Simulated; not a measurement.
The elements of this relaxed trial crystal are hidden behind letters.

```
lattice vectors (Å)
   4.1394    0.0000    0.0000
  -2.0697    3.5848    0.0000
   0.0000    0.0000   19.7398
fractional positions
X 0.3333 0.6667 0.8331
X 0.6667 0.3333 0.3331
X 0.6667 0.3333 0.1669
X 0.3333 0.6667 0.6669
X 0.0000 0.0000 0.0000
X 0.0000 0.0000 0.5000
Z 0.6667 0.3333 0.9082
Z 0.3333 0.6667 0.4082
Z 0.6667 0.3333 0.5918
Z 0.3333 0.6667 0.0918
```

Method: DFT PBE, scalar-relativistic, plane waves, PAW. Plane waves to 420 eV, a 12×12×2 mesh through Γ for the 10-atom cell and 0.10 eV Gaussian smearing; no spin polarisation.

- Space group: P6_3/mmc (No. 194)
- Conventional cell: a = 4.139 Å, c = 19.740 Å
- Volume per atom: 29.29 Å³
- Density: 5.74 g/cm³
- Formation energy: +0.01 eV/atom
- Gap on the 12×12×2 mesh of the 10-atom cell: 0 eV (a metal)

Energies are uncorrected and count from the elements' standard states at the same level.

Problem. X is a p-block element of period 5 and Z is a p-block element of period 4. Which elements are they?

Solution. X = Sn, Z = As, so the formula is Sn3As2. Density times volume gives a mean mass of 5.74 × 29.29/1.6605 = 101.2 u per atom, and this set has 101.2 u. Sn on a site of symmetry 3m is surrounded by 3 As at 2.81 Å and 1 Sn at 3.28 Å; around Sn on a site of symmetry -3m lie 6 As at 3.00 Å; As has 3 Sn at 2.81 Å and 3 Sn at 3.00 Å. Other sets within the hints have nearly the same mass, so mass alone doesn't settle it; this one was computed.

A later test with randomly moved atoms led to a structure 52 meV/atom lower, so this end is a saddle point or a shallow minimum. Another cell of the same search, in R-3m, lies 67 meV/atom lower, so this cell isn't the stable form at this level.

Run times: 3 of the runs behind this (PBE cell relaxation; inputs of 5 to 10 atoms) took 25 s to 2.7 min of wall time each, on one thread of Intel Xeon 6975P-C (Granite Rapids). Launch command: `dft run input.yaml --threads 1 --pin off --max-ram 2560MiB --backend cpu --events-out ev --progress --plain --runs-dir out`. The hosts were shared, and the program was a development build.
